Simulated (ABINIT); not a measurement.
# MoSe3: single point with LDA

The system is MoSe3.

```
CELL_PARAMETERS angstrom
4.38954 0.00000 0.00000
0.00000 4.38954 0.00000
0.00000 0.00000 4.41303
ATOMIC_POSITIONS crystal
Mo 0.98821 0.00401 0.99966
Se 0.03381 0.49454 0.50657
Se 0.51054 0.99814 0.48487
Se 0.52137 0.48277 0.00869
```

The cell was built by a generator and needn't be a form met in nature.

The cell isn't the ideal one: atoms moved at random.

```
Program             : ABINIT 10.8.3 (patched build)
Task                : single point
Functional          : LDA
Potentials or basis : HGH LDA
Cutoff              : 871 eV
k mesh              : 4 × 4 × 4
Occupations         : fermi-dirac, width 0.05 eV
Spin                : no spin polarisation
```

```
Largest force                                         : 1.123 eV/Å
Band gap on the k mesh                                : none (metal or under the smearing width)
Valence electrons inside the program's atomic spheres : Mo 2.86; Se 3.13, 3.14
```

Forces on the atoms (eV/Å):
```
Mo  -1.010  0.483  0.095
Se   0.027  0.073  0.481
Se   0.264 -0.115 -0.462
Se   0.718 -0.441 -0.114
```

Levels at points of the mesh, in eV from the Fermi level:
| k point | band 9 | band 10 | band 11 | band 12 | band 13 | band 14 | band 15 | band 16 |
| --- | --- | --- | --- | --- | --- | --- | --- | --- |
| (0.00, 0.00, 0.00) | -1.42 | -0.83 | -0.74 | -0.64 | -0.48 | -0.30 | 0.25 | 0.83 |
| (0.50, 0.00, 0.00) | -2.81 | -2.26 | -0.58 | -0.54 | -0.51 | -0.16 | 1.85 | 2.03 |
| (0.00, 0.50, 0.00) | -2.82 | -2.26 | -0.56 | -0.49 | -0.46 | -0.20 | 1.86 | 2.00 |
| (0.50, 0.50, 0.00) | -2.86 | -2.65 | -0.72 | -0.20 | 0.09 | 1.12 | 1.82 | 1.92 |
| (0.00, 0.00, 0.50) | -2.79 | -2.26 | -0.51 | -0.51 | -0.41 | -0.21 | 1.85 | 1.98 |
| (0.50, 0.00, 0.50) | -2.85 | -2.62 | -0.76 | -0.24 | 0.08 | 1.06 | 1.82 | 1.89 |
| (0.00, 0.50, 0.50) | -2.74 | -2.64 | -0.80 | -0.25 | 0.13 | 1.05 | 1.81 | 1.86 |
| (0.50, 0.50, 0.50) | -0.19 | -0.09 | -0.02 | 0.01 | 0.05 | 1.16 | 1.19 | 1.24 |

Wall time 4.8 min on 1 thread of Intel(R) Xeon(R) Platinum 8259CL CPU @ 2.50GHz (Skylake/Cascade Lake), with other jobs on the host, peak memory 0.11 GiB.

Caveat: HGH potentials are hard and often keep d shells in the core, so these values are rough.
